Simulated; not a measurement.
# NbMo2S6: competing structures

Theory: DFT PBE, scalar-relativistic, plane waves, PAW. All cells share a 420 eV cutoff and Γ-centred k meshes spaced at most about 0.3 Å⁻¹ (about 0.25 or finer for metals, 2π included). No spin polarisation.

The zero of energy is the elements' standard structures at the same level; no fitted shifts are applied.

Temperature and zero-point effects are left out. Only the structures computed here compete, so a lower one can exist. The k mesh leaves some 4 meV/atom of noise in the energy of each metallic cell. No dispersion correction is applied, so the spacing and binding between layers, chains or molecules are poorly described (P-6m2 at 28.2 Å³/atom, P-6m2 at 22.7 Å³/atom, P-31m, P-3m1), and this can change margins and order among such cells. In P-6m2 at 28.2 Å³/atom, P-6m2 at 22.7 Å³/atom, P-31m, P-3m1 an odd number of electrons in the primitive cell allows no gap without spin; a larger cell or a magnetic state could open one. The reference form of S is held partly by dispersion forces, which this level lacks.

Invented guesses were relaxed alike, and ends that match in structure were merged. ΔE counts from the first row. Coordination counts S atoms around Mo and Nb (those within 1.25 times the shortest such distance or 1.15 times the sum of covalent radii, 1.27 where that leaves under three). The ends were matched against large subsets of the Crystallography Open Database and the Materials Project, so a missing match doesn't prove that a structure is unreported.

| # | reached from | type and space group | atoms | Å³/atom | coordination | ΔE (meV/atom) | gap on mesh (eV) | in databases | checks |
| --- | --- | --- | --- | --- | --- | --- | --- | --- | --- |
| 1 | Nb/Mo ordered on a cell of MoS2 | P-6m2 (No. 187) | 9 | 28.2 | Nb 6, Mo 6 | 0 | 0.00 | no match | no imaginary mode at Γ (other wave vectors untested) |
| 2 | Nb/Mo ordered on a cell of MoS2 | P-6m2 (No. 187) | 9 | 22.7 | Nb 6, Mo 6 | 0 | 0.00 | no match | - |
| 3 | Nb and Mo ordered on cadmium iodide sites | P-31m (No. 162) | 9 | 21.2 | Nb 6, Mo 6 | 176 | 0.00 | no match | - |
| 4 | Nb and Mo ordered on cadmium iodide sites | P-3m1 (No. 164) | 9 | 20.5 | Nb 6, Mo 6 | 194 | 0.00 | no match | - |

The first two are tied within the noise. The first: Space group P-6m2 (No. 187), hexagonal, a = 3.240 Å, c = 27.920 Å. Nb is surrounded by 6 S at 2.46 Å; Mo is surrounded by 6 S at 2.43 Å; S on its first site has 3 Nb at 2.46 Å; S on its second site has 3 Mo at 2.43 Å; S on its third site has 3 Mo at 2.43 Å. Its energy over the elements is −0.93 eV/atom. A negative formation energy is needed for stability but isn't enough: competing phases decide. An observed structure of this formula, if there is one, may be missing.

```
Nb Mo S
1.0
     3.23957    0.00000    0.00000
    -1.61979    2.80555    0.00000
     0.00000    0.00000   27.91967
Nb Mo S
1 2 6
Direct
  0.66667 0.33333 0.00000
  0.33333 0.66667 0.75321
  0.33333 0.66667 0.24679
  0.33333 0.66667 0.05726
  0.66667 0.33333 0.80852
  0.66667 0.33333 0.30212
  0.33333 0.66667 0.94274
  0.66667 0.33333 0.69788
  0.66667 0.33333 0.19148
```

The second: Space group P-6m2 (No. 187), hexagonal, a = 3.240 Å, c = 22.520 Å. Nb is surrounded by 6 S at 2.46 Å; around Mo lie 6 S at 2.43 Å; S on its first site has 3 Mo at 2.43 Å; S on its second site has 3 Nb at 2.46 Å; 1 more site not described. Counting S atoms around Mo and Nb, the first and the second both have Nb 6, Mo 6. Shaken at random and relaxed again, row 1 came back. Cells without such a test can be saddle points.

```cif
data_structure
_symmetry_space_group_name_H-M 'P-6m2'
_symmetry_Int_Tables_number 187
_cell_length_a 3.2398
_cell_length_b 3.2398
_cell_length_c 22.5198
_cell_angle_alpha 90.000
_cell_angle_beta 90.000
_cell_angle_gamma 120.000
_cell_volume 204.71
loop_
_atom_site_label
_atom_site_type_symbol
_atom_site_symmetry_multiplicity
_atom_site_Wyckoff_symbol
_atom_site_fract_x
_atom_site_fract_y
_atom_site_fract_z
_atom_site_occupancy
Nb1 Nb 1 a 0.00000 0.00000 0.00000 1
Mo1 Mo 2 g 0.00000 0.00000 0.67051 1
S1 S 2 h 0.33333 0.66667 0.73909 1
S2 S 2 h 0.33333 0.66667 0.07098 1
S3 S 2 h 0.33333 0.66667 0.39809 1
```
